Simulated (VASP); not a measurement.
# VASP 6.6.1, r²SCAN single-point calculation, MgSe (strained zincblende)

INCAR

```
EDIFF = 1E-7
ALGO = Normal
LREAL = .FALSE.
PREC = Accurate
ISMEAR = 0
LWAVE = .FALSE.
ISIF = 2
ENCUT = 520
IBRION = -1
NBANDS = 11
SIGMA = 0.01
LASPH = .TRUE.
NSW = 0
NELM = 120
METAGGA = R2SCAN
LCHARG = .FALSE.
```

KPOINTS

```
KPOINTS created by Atomic Simulation Environment
0
Gamma
8 8 8
0 0 0
```

KPOINTS_OPT

```
special points
6
Reciprocal
0.0000000000 0.0000000000 0.0000000000 1
-0.5000000000 -0.5000000000 0.0000000000 1
-0.3750000000 -0.3750000000 0.2500000000 1
-0.3750000000 0.0000000000 0.3750000000 1
0.0000000000 0.0000000000 0.5000000000 1
-0.5000000000 -0.2500000000 0.2500000000 1
```

POSCAR

```
Mg Se
 1.0000000000000000
     0.0380613310000000    3.0116028164999999    3.0116028164999999
     3.0116028164999999    0.0380613310000000    3.0116028164999999
     3.0116028164999999    3.0116028164999999    0.0380613310000000
 Mg  Se
   1   1
Cartesian
  0.0065473477746719  0.0065473477746719  0.0065473477746719
  1.5087693932253281  1.5087693932253281  1.5087693932253281
```

VASP ran with the recommended PBE PAW datasets (8 valence electrons in the cell).

Command

```
mpirun -np 1 vasp_std
```

OSZICAR

```
N       E                     dE             d eps       ncg     rms          rms(c)
DAV:   1     0.116585671727E+02    0.11659E+02   -0.33237E+03  1446   0.577E+02
DAV:   2    -0.208767509435E+02   -0.32535E+02   -0.30973E+02  1729   0.977E+01
DAV:   3    -0.228749499909E+02   -0.19982E+01   -0.19958E+01  1744   0.266E+01
DAV:   4    -0.228878297676E+02   -0.12880E-01   -0.12879E-01  1661   0.258E+00
DAV:   5    -0.228879439543E+02   -0.11419E-03   -0.11419E-03  1723   0.237E-01    0.332E+00
DAV:   6    -0.213742262693E+02    0.15137E+01   -0.10155E+00  1478   0.465E+00    0.228E+00
DAV:   7    -0.213813583249E+02   -0.71321E-02   -0.27009E-01  1598   0.231E+00    0.110E+00
DAV:   8    -0.213917084232E+02   -0.10350E-01   -0.10755E-02  1697   0.709E-01    0.123E-01
DAV:   9    -0.213918525746E+02   -0.14415E-03   -0.10871E-03  1694   0.141E-01    0.760E-02
DAV:  10    -0.213919667907E+02   -0.11422E-03   -0.15055E-04  1592   0.100E-01    0.323E-02
DAV:  11    -0.213919686181E+02   -0.18274E-05   -0.31251E-06  1681   0.119E-02    0.428E-03
DAV:  12    -0.213919686107E+02    0.73945E-08   -0.31425E-07  1690   0.312E-03
   1 F= -.21391969E+02 E0= -.21391969E+02  d E =-.129454E-15
       N       E                     dE             ncg
DAV:   1     0.120257192857E+04   -0.13428E+04      132
DAV:   2     0.101017355911E+04   -0.19240E+03      161
DAV:   3     0.997863756548E+03   -0.12310E+02      176
DAV:   4     0.997782302263E+03   -0.81454E-01      158
DAV:   5     0.997781543255E+03   -0.75901E-03      165
DAV:   6     0.997781529174E+03   -0.14081E-04      169
DAV:   7     0.997781528873E+03   -0.30072E-06      170
DAV:   8     0.997781528867E+03   -0.65074E-08      140
```

From OUTCAR

```
k-points           NKPTS =     65   k-points in BZ     NKDIM =     65   number of bands    NBANDS=     11

   NELECT =       8.0000    total number of electrons

   dimension x,y,z NGX =    32 NGY =   32 NGZ =   32
   dimension x,y,z NGXF=    64 NGYF=   64 NGZF=   64

  energy-cutoff  :      520.00
  volume of cell :       53.59
      direct lattice vectors                 reciprocal lattice vectors
     0.038061331  3.011602816  3.011602816    -0.169205548  0.167093779  0.167093779
     3.011602816  0.038061331  3.011602816     0.167093779 -0.169205548  0.167093779
     3.011602816  3.011602816  0.038061331     0.167093779  0.167093779 -0.169205548

 k-points in reciprocal lattice and weights: KPOINTS created by Atomic Simulation Env
   0.00000000  0.00000000  0.00000000       0.002
   0.12500000  0.00000000 -0.00000000       0.012
   0.25000000  0.00000000 -0.00000000       0.012
   0.37500000 -0.00000000 -0.00000000       0.012
   0.50000000  0.00000000 -0.00000000       0.006
   0.12500000  0.12500000  0.00000000       0.012
   0.25000000  0.12500000 -0.00000000       0.023
   0.37500000  0.12500000 -0.00000000       0.023
   ...

 E-fermi :   0.3392

 k-point     1 :       0.0000    0.0000    0.0000
  band No.  band energies     occupation
      1     -11.6906      2.00000
      2       0.1742      2.00000
      3       0.2884      2.00000
      4       0.2884      2.00000
      5       3.4733      0.00000
      6       7.8147      0.00000
      7       8.0450      0.00000
      8       8.0450      0.00000
      9      11.1371      0.00000
     10      11.1371      0.00000
     11      12.7311      0.00000

 k-point     2 :       0.1250    0.0000   -0.0000
  band No.  band energies     occupation
      1     -11.6169      2.00000
      2      -0.4465      2.00000
      3       0.1308      2.00000
      4       0.2250      2.00000
      5       4.1672      0.00000
      6       7.8367      0.00000
      7       8.0325      0.00000
      8       8.2197      0.00000
      9      10.5586      0.00000
     10      10.6194      0.00000
     11      12.6275      0.00000

 k-point     3 :       0.2500    0.0000   -0.0000
  band No.  band energies     occupation
      1     -11.4282      2.00000
      2      -1.6328      2.00000
      3       0.0012      2.00000
      4       0.0822      2.00000
      5       4.9787      0.00000
      6       8.0074      0.00000
      7       8.1384      0.00000
      8       8.2598      0.00000
      9      10.5009      0.00000
     10      10.6819      0.00000
     11      11.7787      0.00000

 k-point     4 :       0.3750   -0.0000   -0.0000
  band No.  band energies     occupation
      1     -11.2212      2.00000
      2      -2.5412      2.00000
      3      -0.1161      2.00000
      4      -0.0483      2.00000
      5       5.0968      0.00000
      6       7.8127      0.00000
      7       7.9274      0.00000
      8       8.7272      0.00000
      9      11.7139      0.00000
     10      11.8904      0.00000
     11      12.0310      0.00000

 k-point     5 :       0.5000    0.0000   -0.0000
  band No.  band energies     occupation
      1     -11.1290      2.00000
      2      -2.8791      2.00000
      3      -0.1618      2.00000
      4      -0.0992      2.00000
      5       5.0548      0.00000
      6       7.6527      0.00000
      7       7.7663      0.00000
      8       8.9575      0.00000
      9      12.5972      0.00000
     10      13.5153      0.00000
     11      13.8301      0.00000

 k-point     6 :       0.1250    0.1250    0.0000
  band No.  band energies     occupation
      1     -11.5938      2.00000
      2      -0.4730      2.00000
      3       0.0181      2.00000
      4       0.0979      2.00000
      5       4.4211      0.00000
      6       7.3809      0.00000
      7       8.3589      0.00000
      8       8.4883      0.00000
      9       9.5818      0.00000
     10      11.3963      0.00000
     11      13.6769      0.00000

 k-point     7 :       0.2500    0.1250   -0.0000
  band No.  band energies     occupation
      1     -11.4443      2.00000
      2      -1.3409      2.00000
      3      -0.1701      2.00000
      4      -0.0570      2.00000
      5       5.2318      0.00000
      6       7.1800      0.00000
      7       8.2674      0.00000
      8       8.6986      0.00000
      9       9.6662      0.00000
     10      11.4763      0.00000
     11      13.0582      0.00000

 k-point     8 :       0.3750    0.1250   -0.0000
  band No.  band energies     occupation
      1     -11.2412      2.00000
      2      -2.2404      2.00000
      3      -0.3146      2.00000
      4      -0.2629      2.00000
      5       5.5403      0.00000
      6       7.3099      0.00000
      7       8.2794      0.00000
      8       8.4927      0.00000
      9      10.8891      0.00000
     10      12.4540      0.00000
     11      12.6951      0.00000

 k-point     9 :       0.5000    0.1250    0.0000
  band No.  band energies     occupation
      1     -11.1056      2.00000
      2      -2.7289      2.00000
      3      -0.5094      2.00000
      4      -0.2738      2.00000
      5       5.5657      0.00000
      6       7.0556      0.00000
      7       8.1471      0.00000
      8       9.2850      0.00000
      9      11.8204      0.00000
     10      13.4394      0.00000
     11      13.5479      0.00000

 k-point    10 :      -0.3750    0.1250   -0.0000
  band No.  band energies     occupation
      1     -11.1346      2.00000
      2      -2.6259      2.00000
      3      -0.5833      2.00000
      4      -0.1557      2.00000
      5       5.6509      0.00000
      6       7.1520      0.00000
      7       8.0611      0.00000
      8       9.0774      0.00000
      9      11.4624      0.00000
     10      12.4678      0.00000
     11      13.7723      0.00000

 k-point    11 :      -0.2500    0.1250    0.0000
  band No.  band energies     occupation
      1     -11.3062      2.00000
      2      -1.9798      2.00000
      3      -0.4716      2.00000
      4       0.0210      2.00000
      5       5.6247      0.00000
      6       7.5285      0.00000
      7       8.1404      0.00000
      8       8.2715      0.00000
      9       9.9298      0.00000
     10      12.1769      0.00000
     11      12.9645      0.00000

 k-point    12 :      -0.1250    0.1250    0.0000
  band No.  band energies     occupation
      1     -11.5035      2.00000
      2      -1.0837      2.00000
      3      -0.1643      2.00000
      4       0.1586      2.00000
      5       4.9317      0.00000
      6       7.5461      0.00000
      7       8.2400      0.00000
      8       8.3755      0.00000
      9       9.6537      0.00000
     10      10.9971      0.00000
     11      13.3860      0.00000

 k-point    13 :       0.2500    0.2500    0.0000
  band No.  band energies     occupation
      1     -11.3465      2.00000
      2      -1.5564      2.00000
      3      -0.4027      2.00000
      4      -0.3074      2.00000
      5       5.3430      0.00000
      6       6.5076      0.00000
      7       8.5895      0.00000
      8       9.5490      0.00000
      9       9.6318      0.00000
     10      12.1701      0.00000
     11      15.1715      0.00000

 k-point    14 :       0.3750    0.2500   -0.0000
  band No.  band energies     occupation
      1     -11.1829      2.00000
      2      -2.0884      2.00000
      3      -0.6269      2.00000
      4      -0.5548      2.00000
      5       5.2556      0.00000
      6       6.5940      0.00000
      7       8.5378      0.00000
      8       9.7901      0.00000
      9      10.9670      0.00000
     10      13.0678      0.00000
     11      14.5102      0.00000

 k-point    15 :       0.5000    0.2500   -0.0000
  band No.  band energies     occupation
      1     -11.0467      2.00000
      2      -2.4271      2.00000
      3      -1.1018      2.00000
      4      -0.5555      2.00000
      5       5.3383      0.00000
      6       7.2398      0.00000
      7       8.6650      0.00000
      8       9.4091      0.00000
      9      11.7027      0.00000
     10      13.6361      0.00000
     11      14.6316      0.00000

 k-point    16 :      -0.3750    0.2500    0.0000
  band No.  band energies     occupation
      1     -11.0281      2.00000
      2      -2.4136      2.00000
      3      -1.4019      2.00000
      4      -0.4029      2.00000
      5       5.7184      0.00000
      6       7.3908      0.00000
      7       9.0102      0.00000
      8       9.1465      0.00000
      9      11.2847      0.00000
     10      11.5688      0.00000
     11      14.6638      0.00000

 ...

  Total       -0.3722931     -0.3722931     -0.3722931     -0.1155069     -0.1155069     -0.1155069
  in kB      -11.1297186    -11.1297186    -11.1297186     -3.4530837     -3.4530837     -3.4530837
  external PRESSURE =     -11.1297186 kB  Pullay stress =       0.0000000 kB

 POSITION                                       TOTAL-FORCE (eV/Angst)
 -----------------------------------------------------------------------------------
      0.00655      0.00655      0.00655         0.000572      0.000572      0.000572
      1.50877      1.50877      1.50877        -0.000572     -0.000572     -0.000572
 -----------------------------------------------------------------------------------
    total drift:                                0.000913      0.000913      0.000913

  FREE ENERGIE OF THE ION-ELECTRON SYSTEM (eV)
  ---------------------------------------------------
  free  energy   TOTEN  =       -21.3919686107 eV

  energy  without entropy=      -21.3919686107  energy(sigma->0) =      -21.39196861
```

```
gap between bands v and c : 3.18 eV
least direct gap          : 3.18 eV
pressure                  : -1.1 GPa
```

Band v is the last that the valence electrons fill when counted band by band, and c is the next.

The run took about 77 s on one core of a shared host (Intel Xeon Platinum 8488C) and held 0.22 GiB at most.
